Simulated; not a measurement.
Level of theory: DFT PBE, scalar-relativistic, plane waves, PAW. Settings: cutoff 420 eV, Γ-centred meshes spaced at most about 0.3 Å⁻¹, and about 0.25 Å⁻¹ or finer for metals (2π included), Gaussian smearing. No spin polarisation.

All energies are static (0 K, no zero-point motion).

Problem. Order these relaxed structures of GaAs2 by energy, lowest first, with the energy over the lowest of them.
A.

```cif
data_structure
_symmetry_space_group_name_H-M 'P6_3/mmc'
_symmetry_Int_Tables_number 194
_cell_length_a 3.6460
_cell_length_b 3.6460
_cell_length_c 11.3788
_cell_angle_alpha 90.000
_cell_angle_beta 90.000
_cell_angle_gamma 120.000
_cell_volume 130.99
loop_
_atom_site_label
_atom_site_type_symbol
_atom_site_symmetry_multiplicity
_atom_site_Wyckoff_symbol
_atom_site_fract_x
_atom_site_fract_y
_atom_site_fract_z
_atom_site_occupancy
Ga1 Ga 2 c 0.33333 0.66667 0.25000 1
As1 As 4 f 0.33333 0.66667 0.56706 1
```

B.

```cif
data_structure
_symmetry_space_group_name_H-M 'R-3m:H'
_symmetry_Int_Tables_number 166
_cell_length_a 4.0267
_cell_length_b 4.0267
_cell_length_c 32.4497
_cell_angle_alpha 90.000
_cell_angle_beta 90.000
_cell_angle_gamma 120.000
_cell_volume 455.65
loop_
_atom_site_label
_atom_site_type_symbol
_atom_site_symmetry_multiplicity
_atom_site_Wyckoff_symbol
_atom_site_fract_x
_atom_site_fract_y
_atom_site_fract_z
_atom_site_occupancy
Ga1 Ga 6 c 0.00000 0.00000 0.73467 1
As1 As 6 c 0.00000 0.00000 0.81570 1
As2 As 6 c 0.66667 0.33333 0.71278 1
```

C.

```cif
data_structure
_symmetry_space_group_name_H-M 'P6/mmm'
_symmetry_Int_Tables_number 191
_cell_length_a 4.8773
_cell_length_b 4.8773
_cell_length_c 2.8825
_cell_angle_alpha 90.000
_cell_angle_beta 90.000
_cell_angle_gamma 120.000
_cell_volume 59.38
loop_
_atom_site_label
_atom_site_type_symbol
_atom_site_symmetry_multiplicity
_atom_site_Wyckoff_symbol
_atom_site_fract_x
_atom_site_fract_y
_atom_site_fract_z
_atom_site_occupancy
Ga1 Ga 1 a 0.00000 0.00000 0.00000 1
As1 As 2 d 0.33333 0.66667 0.50000 1
```

Solution. B (0 meV/atom), A (145 meV/atom), C (209 meV/atom). Forms: B R-3m; A P6_3/mmc; C P6/mmm. Counting As atoms around Ga (those within 1.25 times the shortest such distance or 1.15 times the sum of covalent radii, 1.27 where that leaves under three; a plus sign parts nearer from farther groups; the shortest distance is added where it exceeds 1.18 times the sum of covalent radii): B has Ga 4; A has Ga 6+2 from 3.0 Å; C has Ga 12 from 3.2 Å. B holds As–As nets (shortest 2.59 Å); A holds As–As nets (shortest 2.60 Å) (bonds between like non-metal atoms; other contacts aren't counted). All come from invented guesses. The lowest form computed isn't among them: it has space group P-3m1 (No. 164), 25.5 Å³/atom and lies 34 meV/atom below the best shown.

No dispersion correction is applied, so the spacing and binding between layers, chains or molecules are poorly described (R-3m), and this can change margins and order among such cells. In P6/mmm an odd number of electrons in the primitive cell allows no gap without spin; a larger cell or a magnetic state could open one. Cells relaxed within their symmetry can be saddle points. Some structure types and database cells were kept out of the candidates from the start, so a known form may be missing.
